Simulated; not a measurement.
An input:

```yaml
crystal:
  lattice:
    - [2.6591083095, 0.0, 0.0]
    - [0.0, 2.6591083095, 0.0]
    - [0.0, 0.0, 2.6591083095]
  atoms:
    - { symbol: Li, position: [0.0, 0.0, 0.0] }
hamiltonian:
  xc: pbe
  pseudopotentials:
    kind: paw
    paw:
      Li: "pseudopotentials/Li.paw"
basis:
  ecutwfc: 420
  fft_grid_basis: typed
kpoints:
  mp_grid: { grid: [19, 19, 19], shift: [0, 0, 0] }
magnetization:
  spin_polarized: false
scf:
  occupations: { method: fermi_dirac, width: 0.1 }
output:
  stress: true
```

and its output:

```
Engine: dft, x86_64-unknown-linux-gnu
Pseudopotentials: kind: paw
Pseudopotential: Li, paw, valence charge 3, recommended cutoff 420 eV (normal) 
Functional definition: PBE
  parameter kappa = 0.804
  parameter beta = 0.06672455060314922
  exchange = pbe_x(kappa = kappa, mu = beta*pi^2/3)
  correlation = pbe_c(beta = beta)
Crystal: 1 atoms, lattice volume = 18.802 Å³
Basis set: ecut = 420 eV, 365 PW (Γ)
Bands: 6, of which v1, the nominal top of the filled ones, is band 2 counted from 1 (1 counted from 0)
Symmetry: 48 space group operations
Space group: Pm-3m (ITA 221), of the structure as read, at distance tolerance 2.7e-5 Å
k-points: 220 of 6859
Non-local potential: Li, projectors of the file, l = 0: 3, l = 1: 2, l = 2: 1
PAW form: soft (Blöchl's): semilocal exchange-correlation on the pseudo side does not see the compensation charge
PAW one-centre angular grid: Li, 110 points (default); XC on 64 Gauss nodes
Initial density: superposition of atomic densities (neutral atoms: chi_scale 0, normalization atom), corrected by the library's trained network
Initial wavefunctions: pseudopotential atomic-orbital guess
Functional: x = pbe(κ = 0.804, μ = 0.2195149727645171), c = pbe(β = 0.06672455060314922)
SCF iter   1: F=—  HF=-204.568450 eV  |F-HF|=—  |Δ(HF+E_count)|=         —  Δρ=5.89e-4  dr2=5.49e-5  ethr=1.77e-3  ⟨swp⟩=4.1  Hψ=10184  notcnv=0
SCF iter   2: F=—  HF=-204.568471 eV  |F-HF|=—  |Δ(HF+E_count)|=   2.10e-5  Δρ=2.93e-4  dr2=1.34e-5  ethr=1.83e-6  ⟨swp⟩=1.5  Hψ=3192  notcnv=0
iter 3 did not close the SCF: its close was put off for the readings that it lacked (scf_convergence_deferred on its scf_iter line)
SCF iter   3: F=-204.568480 eV  HF=-204.568480 eV  |F-HF|=2.54e-8  |Δ(HF+E_count)|=   9.16e-6  Δρ=1.17e-5  dr2=2.04e-8  ethr=4.47e-7  ⟨swp⟩=1.6  Hψ=1422  notcnv=0
iter 4 did not close the SCF: its close was put off for the readings that it lacked (scf_convergence_deferred on its scf_iter line)
SCF iter   4: F=-204.568480 eV  HF=-204.568480 eV  |F-HF|=5.31e-11  |Δ(HF+E_count)|=   2.63e-8  Δρ=4.98e-7  dr2=1.51e-11  ethr=6.81e-10  ⟨swp⟩=1.6  Hψ=1433  notcnv=0
iter 5 did not close the SCF: its close was put off for the readings that it lacked (scf_convergence_deferred on its scf_iter line)
SCF iter   5: F=-204.568480 eV  HF=-204.568480 eV  |F-HF|=5.40e-13  |Δ(HF+E_count)|=  5.21e-11  Δρ=7.76e-8  dr2=3.45e-13  ethr=1.00e-12  ⟨swp⟩=1.8  Hψ=1471  notcnv=0
SCF iter   6: F=-204.568480 eV  HF=-204.568480 eV  |F-HF|=0.00e0  |Δ(HF+E_count)|=  5.68e-13  Δρ=2.87e-9  dr2=1.15e-15  ethr=1.00e-12  ⟨swp⟩=1.0  Hψ=3246  notcnv=0
SCF 1 converged in 6 iterations: F = -204.568480 eV  dr2 = 1.15e-15
SCF converged after 6 iterations
Free energy (F): -204.568480 eV
Harris-Foulkes:  -204.568480 eV  (|F-HF|=0.00e0)
Internal energy: -204.556293 eV  (E = F + TS)
E sigma→0 (E₀):  -204.562387 eV
Entropy (-TS):   -0.012188 eV (-12.188 meV/atom)
Fermi energy:    1.235523 eV
--- Per-component energies (eV) ---
  E_band       = -90.937067
  E_kinetic    = 21.470603
  E_local      = -131.494626  (includes V_loc(G=0)·N_el)
  E_nonlocal   = -33.210392
  E_hartree    = 39.039968
  E_xc         = -10.196210
  E_vxc        = -13.129974  (∫ρ·V_xc dr)
  E_paw        = -21.025057  (= ΣΔE_a)
  E_vpaw       = -12.652639  (= ΣTr[D̂ρ^β])
  E_aug_tail   = 0.000024  (compensation charges beyond the density's cutoff)
  E_ewald      = -69.140602
  E_smearing   = -0.012188  (= −TS)
  E_closure    = 0.000000  (closes the sum)
  Σ components = -204.568480   (vs F -204.568480, Δ=0.00e0)
--- Stress (GPa, compression-positive) ---
        1.161097       0.000000       0.000000
        0.000000       1.161097       0.000000
        0.000000       0.000000       1.161097
  P = ⅓ Tr σ = 1.1611 GPa (11.611 kbar)
```

Run time: the PBE equation of state behind this needed 2.4 s (wall time) on one thread (processor not recorded). The program was a development build.
